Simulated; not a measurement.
A crystal relaxed with r2SCAN has space group I-42d (No. 122) and a = 5.673 Å, c = 11.350 Å.

| atom | site | x | y | z |
| --- | --- | --- | --- | --- |
| Al | 4a | 0.0000 | 0.0000 | 0.0000 |
| Xx | 8d | 0.2499 | 0.2500 | 0.1250 |
| Ga | 4b | 0.5000 | 0.5000 | 0.0000 |

r2SCAN gives a direct gap of 1.80 eV at Γ. The lowest empty level at M lies only 10 meV higher, so the place of the conduction bottom isn't settled. The HSE06 gap is direct at Γ: 2.08 eV. The lowest empty level at M lies only 9 meV higher, so the place of the conduction bottom isn't settled. PBE gives a direct gap of 1.24 eV at Γ. Meshes: r2SCAN 6×6×6, HSE06 4×4×4, PBE 6×6×6.

**Question.** Which element is Xx?
A. N
B. As
C. Sb
D. P

**Answer.** B. Xx is As: AlGaAs2 as one 8-atom ordering (I-42d) on the zincblende lattice. Al has 4 As at 2.46 Å; As has 2 Al at 2.46 Å and 2 Ga at 2.46 Å; Ga has 4 As at 2.46 Å.

Simulation only: spin-unpolarised, and no claim that this is the phase found in nature.

The runs are scalar-relativistic, without spin-orbit coupling.

Time and hardware: 6 timed runs behind this (inputs of 8 atoms) took 15 s to 3.3 min of wall time each (median 40 s), on 4 threads of Arm Neoverse V2. Among them: PBE band structure, 15 s; HSE06 single point, 3.3 min. This isn't a like-for-like benchmark. The hosts were shared, and the program was a development build.
